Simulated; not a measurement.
All numbers below come from an electronic-structure code, DFT PBE, scalar-relativistic, plane waves, PAW. Settings: cutoff 420 eV, Γ-centred meshes spaced at most about 0.3 Å⁻¹, and about 0.25 Å⁻¹ or finer for metals (2π included), Gaussian smearing. No spin polarisation.

Each guess is relaxed in cell and atoms at zero pressure, on a coarse mesh first where it starts far from rest and then on a converged one. The steps can't lower the symmetry of the start, but it can rise. Energies are static (0 K, no zero-point motion).

Two unrelaxed guesses for LaO4:

A.

```
CELL_PARAMETERS angstrom
3.92844 0.00000 0.00000
0.00000 3.92844 0.00000
0.00000 0.00000 4.63486
ATOMIC_POSITIONS crystal
La 0.50000 0.50000 0.00000
O 0.50000 0.50000 0.34139
O 0.50000 0.50000 0.65861
O 0.00000 0.50000 0.63113
O 0.50000 0.00000 0.36887
```

B.

```
CELL_PARAMETERS angstrom
-2.86524 2.86524 1.78451
2.86524 -2.86524 1.78451
2.86524 2.86524 -1.78451
ATOMIC_POSITIONS crystal
La 0.00000 0.00000 0.00000
O 0.40000 0.20000 0.60000
O 0.20000 0.60000 0.80000
O 0.60000 0.80000 0.40000
O 0.80000 0.40000 0.20000
```

**Question.** Which guess leads to the lower structure, and by how much?

**Answer.** A ends lower, by 17 meV/atom. A: P-4m2 at 14.3 Å³/atom → P-4m2 at 22.1 Å³/atom; B: I4/m at 11.7 Å³/atom → I4/m at 13.6 Å³/atom. Counting O atoms around La (those within 1.25 times the shortest such distance or 1.15 times the sum of covalent radii; a plus sign parts nearer from farther groups), the end of A has La 4+2 and the end of B has La 4+8. The end of A holds O–O pairs (shortest 1.22 Å, as in O₂); in the end of B the shortest O–O distance is 1.79 Å, near bonding range too. End of A. Conventional cell: a = 4.076 Å, c = 6.651 Å. La is surrounded by 4 O at 2.27 Å and 2 O at 2.72 Å; O on its first site has 1 O at 1.22 Å, 2 O at 2.67 Å and 1 La at 2.72 Å; O on its second site has 2 La at 2.27 Å and 2 O at 2.67 Å. End of B. Conventional cell: a = 6.395 Å, c = 3.328 Å. Around La lie 4 O at 2.42 Å and 8 O at 2.71 Å; O is surrounded by 2 O at 1.79 Å, 1 La at 2.42 Å and 2 La at 2.71 Å.

Ends held by symmetry can be saddle points. Neither end is the lowest form computed: that has space group P6/mmm (No. 191) and lies 159 meV/atom below the better end. The k mesh leaves some 4 meV/atom of noise in the energy of each metallic cell. In P-4m2, I4/m an odd number of electrons in the primitive cell allows no gap without spin; a larger cell or a magnetic state could open one. A magnetic state wasn't ruled out in cells without spin, among them P-4m2, I4/m. Some structure types and database cells were kept out of the candidates from the start, so a known form may be missing.
